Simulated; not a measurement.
The calculation used DFT PBE, scalar-relativistic, plane waves, PAW. Cutoff 420 eV, Γ-centred meshes of about 0.25 Å⁻¹ or finer for metals and 0.3 Å⁻¹ for insulators (2π included), Gaussian smearing. No spin polarisation.

These are static total energies at zero pressure.

Compare these two cells of Si4Ge3, each relaxed at this level.

A.

```yaml
crystal:
  lattice:
    - [5.21991, 3.01372, 3.22111]
    - [-5.21991, 3.01372, 3.22111]
    - [0.00000, -6.02744, 3.22111]
  atoms:
    - { symbol: Si, position: [0.84000, 0.98138, 0.55970] }
    - { symbol: Si, position: [0.26787, 0.69577, 0.40974] }
    - { symbol: Si, position: [0.55970, 0.84000, 0.98138] }
    - { symbol: Si, position: [0.40974, 0.26787, 0.69577] }
    - { symbol: Si, position: [0.98138, 0.55970, 0.84000] }
    - { symbol: Si, position: [0.69577, 0.40974, 0.26787] }
    - { symbol: Si, position: [0.87515, 0.87515, 0.87515] }
    - { symbol: Si, position: [0.12077, 0.12077, 0.12077] }
    - { symbol: Ge, position: [0.15898, 0.01693, 0.44556] }
    - { symbol: Ge, position: [0.73283, 0.30447, 0.59085] }
    - { symbol: Ge, position: [0.44556, 0.15898, 0.01693] }
    - { symbol: Ge, position: [0.59085, 0.73283, 0.30447] }
    - { symbol: Ge, position: [0.01693, 0.44556, 0.15898] }
    - { symbol: Ge, position: [0.30447, 0.59085, 0.73283] }
```

B.

```yaml
crystal:
  lattice:
    - [1.83484, 1.05935, 10.73309]
    - [-1.83484, 1.05935, 10.73309]
    - [0.00000, -2.11870, 10.73309]
  atoms:
    - { symbol: Si, position: [0.42365, 0.42365, 0.42365] }
    - { symbol: Si, position: [0.57635, 0.57635, 0.57635] }
    - { symbol: Si, position: [0.28232, 0.28232, 0.28232] }
    - { symbol: Si, position: [0.71768, 0.71768, 0.71768] }
    - { symbol: Ge, position: [0.00000, 0.00000, 0.00000] }
    - { symbol: Ge, position: [0.13928, 0.13928, 0.13928] }
    - { symbol: Ge, position: [0.86072, 0.86072, 0.86072] }
```

Task: Which would you expect to be lower, and how large is the difference?

Result: A is lower, by 289 meV/atom. A has Si and Ge ordered on diamond sites, space group R3 (No. 146), 21.7 Å³/atom and a gap of 0.66 eV on its mesh; B has space group R-3m (No. 166), 17.9 Å³/atom and no gap. Counting Ge atoms around Si (those within 1.25 times the shortest such distance or 1.15 times the sum of covalent radii; the shortest distance is added where it is long for a bond; a slash parts the counts of unlike sites), A has Si 3/4/12 from 3.9 Å and B has Si 3. The lower one is the more open, so pressure narrows the difference. In A, Si on a site of symmetry 1 has 1 Si at 2.37 Å and 3 Ge at 2.42–2.43 Å; Si on a second site of symmetry 1 is surrounded by 4 Ge at 2.42 Å; Ge on its first site has 4 Si at 2.42–2.43 Å; 3 more sites not described. In B, Si on its first site is surrounded by 3 Si at 2.47 Å and 3 Ge at 2.64 Å; around Si on its second site lie 3 Si at 2.47 Å and 3 Ge at 2.68 Å; around Ge on a site of symmetry -3m lie 6 Si at 2.68 Å; 1 more site not described. Both come from trial cells of a structure search.

Kohn–Sham gaps at this level usually fall short of measured ones. With atoms moved at random, A came back. B had no clear such test and can be a saddle point.

Cost: of two of the runs behind this (PBE cell relaxation; inputs of 7 to 14 atoms), the shorter took 3.9 min of wall time and the longer 4.8 min, on one thread of Intel Xeon Platinum 8259CL (Skylake/Cascade Lake). Launch command: `dft run input.yaml --threads 1 --pin off --max-ram 2560MiB --backend cpu --events-out ev --progress --plain --runs-dir out`. The hosts were shared, so the times are rough. The program was a development build.
